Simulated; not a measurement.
Sn started on a Na site and a Na vacancy, 11.09 Å apart on the ideal sites in rocksalt NaI, 63 atoms, charge 0

These are results of DFT, PBEsol, PAW, plane waves, not measurements.

Command:

```sh
dft run in.yaml --threads 8 --pin off --max-ram 118750MiB --runs-dir r --events-out ev --progress --plain --backend cuda --devices 0,
```

The input less its lattice and atoms:

```yaml
crystal:
  symmetry: { detect: false }
kpoints:
  mp_grid: { grid: [1, 1, 1], shift: [0.25, 0.25, 0.25] }
hamiltonian:
  xc: pbesol
scf:
  occupations: { method: fermi_dirac, width: 0.01 }
relax:
  f_tol: 0.03
  max_steps: 80
  escape_saddle: false
  adjacent_minimum: "off"
output:
  forces: true
  eigenvalues: true
  populations: true
```

Start:

```
I Na Sn
1.0
    12.80000    0.00000    0.00000
     0.00000   12.80000    0.00000
     0.00000    0.00000   12.80000
I Na Sn
32 30 1
Direct
  0.24887 0.99952 0.00139
  0.25112 0.99873 0.49884
  0.24910 0.50004 0.99713
  0.24870 0.50077 0.50080
  0.75169 0.99851 0.99725
  0.74840 0.99946 0.50133
  0.75033 0.49916 0.99790
  0.74950 0.50020 0.49998
  0.00091 0.25279 0.00054
  0.00001 0.24853 0.49981
  0.99835 0.75000 0.00140
  0.99971 0.74811 0.50245
  0.49642 0.25090 0.99951
  0.49725 0.24967 0.50260
  0.50192 0.74985 0.99909
  0.49756 0.74908 0.50244
  0.00045 0.00210 0.24932
  0.99928 0.00090 0.75061
  0.00081 0.50130 0.25060
  0.00204 0.50060 0.74650
  0.50048 0.99979 0.24854
  0.50181 0.00162 0.75013
  0.49960 0.50106 0.24978
  0.49971 0.50123 0.75094
  0.25098 0.25041 0.24797
  0.24993 0.25270 0.75011
  0.25102 0.75041 0.24713
  0.25050 0.75150 0.74795
  0.75108 0.25351 0.25004
  0.75102 0.25059 0.74909
  0.75078 0.74894 0.25115
  0.75078 0.74838 0.75144
  0.99937 0.99915 0.49810
  0.00120 0.50164 0.00189
  0.00129 0.49841 0.50272
  0.50076 0.99900 0.00050
  0.50109 0.00004 0.50189
  0.49955 0.49572 0.00204
  0.25311 0.25045 0.00216
  0.24977 0.24922 0.49811
  0.24979 0.74791 0.99729
  0.25072 0.75017 0.49964
  0.75138 0.24857 0.00044
  0.75128 0.25067 0.50004
  0.74834 0.75186 0.99869
  0.75294 0.74930 0.49930
  0.24895 0.99778 0.24934
  0.24796 0.00021 0.74820
  0.24889 0.50075 0.25394
  0.24848 0.49986 0.74829
  0.75216 0.00227 0.25066
  0.75161 0.00053 0.74809
  0.74995 0.50121 0.24996
  0.75069 0.50228 0.74904
  0.00019 0.25039 0.24960
  0.99911 0.24726 0.75180
  0.00197 0.75286 0.24956
  0.00090 0.75090 0.74830
  0.49810 0.24953 0.25014
  0.50126 0.24999 0.75254
  0.49887 0.75342 0.24829
  0.49977 0.75271 0.74926
  0.50138 0.49769 0.49880
```

Steps:

| step | energy less the first (eV) | largest force component (eV/Å) |
| --- | --- | --- |
| start | 0.000 | 0.299 |
| 1 | -0.342 | 0.093 |
| 2 | -0.394 | 0.018 |

A structure on the way, about -0.34 eV from the start:

```xyz
63
Lattice="12.8000 0.0000 0.0000 0.0000 12.8000 0.0000 0.0000 0.0000 12.8000" Properties=species:S:1:pos:R:3 pbc="T T T"
I     3.2659   12.7962    0.0011
I     3.2503   12.7968    6.3851
I     3.2375    6.4090   12.7887
I     3.2719    6.4073    6.4023
I     9.5339    0.0042   12.7866
I     9.5547   12.7990    6.4035
I     9.5624    6.3942   12.7921
I     9.5188    6.4001    6.4018
I     0.0102    3.2904    0.0033
I     0.0073    3.2341    6.3944
I    12.7894    9.5236   12.7995
I     0.0055    9.5643    6.4010
I     6.3896    3.2367   12.7974
I     6.3911    3.2755    6.4090
I     6.4126    9.5550   12.7909
I     6.3925    9.5256    6.4078
I    12.7972    0.0072    3.2718
I    12.7967    0.0064    9.5269
I     0.0061    6.4034    3.2551
I     0.0053    6.4044    9.5450
I     6.4104    0.0060    3.2308
I     6.4080    0.0099    9.5623
I     6.3978    6.4088    3.2765
I     6.3968    6.4036    9.5237
I     3.2344    3.2353    3.2212
I     3.2296    3.2336    9.5648
I     3.2327    9.5717    3.2186
I     3.2309    9.5812    9.5670
I     9.5658    3.2469    3.2325
I     9.5765    3.2440    9.5630
I     9.5696    9.5637    3.2346
I     9.5749    9.5686    9.5645
Na    0.0000    0.0048    6.3857
Na    0.0101    6.4101    0.0269
Na    0.0180    6.3940    6.4271
Na    6.4026   12.7826    0.0052
Na    6.4125    0.0006    6.4142
Na    6.4008    6.3659    0.0105
Na    3.1993    3.1742    0.0132
Na    3.1715    3.1655    6.3886
Na    3.1680    9.6152   12.7854
Na    3.1857    9.6349    6.4044
Na    9.6543    3.1665    0.0042
Na    9.6528    3.1732    6.4019
Na    9.6162    9.6502   12.7800
Na    9.6599    9.6300    6.3840
Na    3.1617   12.7820    3.1550
Na    3.1512   12.7968    9.6120
Na    3.1557    6.4065    3.2031
Na    3.1555    6.3892    9.6232
Na    9.6463    0.0130    3.1745
Na    9.6413    0.0131    9.6167
Na    9.6346    6.4101    3.1655
Na    9.6307    6.4266    9.6345
Na   12.7954    3.1690    3.1630
Na   12.7958    3.1470    9.6475
Na    0.0090    9.6445    3.1496
Na    0.0051    9.6364    9.6080
Na    6.3816    3.1646    3.1660
Na    6.4085    3.1685    9.6476
Na    6.3901    9.6637    3.1506
Na    6.3977    9.6459    9.6190
Sn    6.4017    6.4035    6.4127
```

End:

```
I Na Sn
1.0
    12.80000    0.00000    0.00000
     0.00000   12.80000    0.00000
     0.00000    0.00000   12.80000
I Na Sn
32 30 1
Cartesian
  3.3025 12.7995 12.7969
  3.2569 0.0029 6.3961
  3.2545 6.4017 0.0003
  3.2650 6.4045 6.4015
  9.5018 0.0034 12.7972
  9.5503 0.0022 6.3982
  9.5488 6.4013 12.7979
  9.5389 6.4009 6.3980
  0.0047 3.3053 0.0005
  0.0044 3.2540 6.3991
  12.7999 9.5013 12.7962
  0.0026 9.5501 6.3973
  6.4020 3.2521 0.0014
  6.4037 3.2649 6.4036
  6.4031 9.5459 12.7946
  6.4008 9.5389 6.3942
  0.0015 0.0032 3.2988
  0.0016 0.0024 9.4968
  0.0020 6.4038 3.2554
  12.7997 6.4028 9.5468
  6.4034 0.0054 3.2508
  6.4027 0.0013 9.5457
  6.4032 6.4073 3.2628
  6.3980 6.3992 9.5367
  3.2339 3.2347 3.2307
  3.2340 3.2332 9.5666
  3.2333 9.5705 3.2277
  3.2341 9.5705 9.5650
  9.5692 3.2369 3.2322
  9.5713 3.2368 9.5673
  9.5696 9.5721 3.2286
  9.5693 9.5720 9.5634
  0.0033 0.0023 6.3974
  0.0023 6.4036 0.0035
  0.0044 6.4012 6.4030
  6.4020 12.7977 12.7990
  6.4045 0.0014 6.3993
  6.4020 6.3970 0.0014
  3.1460 3.1399 12.7999
  3.1442 3.1425 6.3972
  3.1409 9.6592 12.7954
  3.1425 9.6637 6.3970
  9.6661 3.1421 0.0001
  9.6657 3.1422 6.4000
  9.6597 9.6645 12.7950
  9.6642 9.6618 6.3959
  3.1416 0.0005 3.1353
  3.1405 0.0017 9.6559
  3.1412 6.4020 3.1431
  3.1381 6.4012 9.6608
  9.6629 0.0052 3.1380
  9.6625 0.0051 9.6569
  9.6626 6.4049 3.1376
  9.6597 6.4068 9.6590
  0.0011 3.1432 3.1393
  0.0024 3.1404 9.6616
  0.0018 9.6644 3.1347
  0.0023 9.6630 9.6552
  6.4000 3.1454 3.1420
  6.4035 3.1398 9.6632
  6.4004 9.6677 3.1330
  6.4020 9.6616 9.6538
  6.4025 6.4019 6.4005
```

The calculation finished and met its thresholds.

Time: 9.6 s of wall time on one NVIDIA GB300 with 8 processor threads, on a host shared with other runs; peak host memory 2.3 GiB.

Question: How much energy did the relaxation gain, and which atom moved most?

Answer: 0.39 eV in 2 steps, from a start with small random displacements; atom 5 (I) moved 0.13 Å, the median atom 0.07 Å (drift of the whole cell removed).

The one k point has no symmetry partners, which can distort the end along one axis.
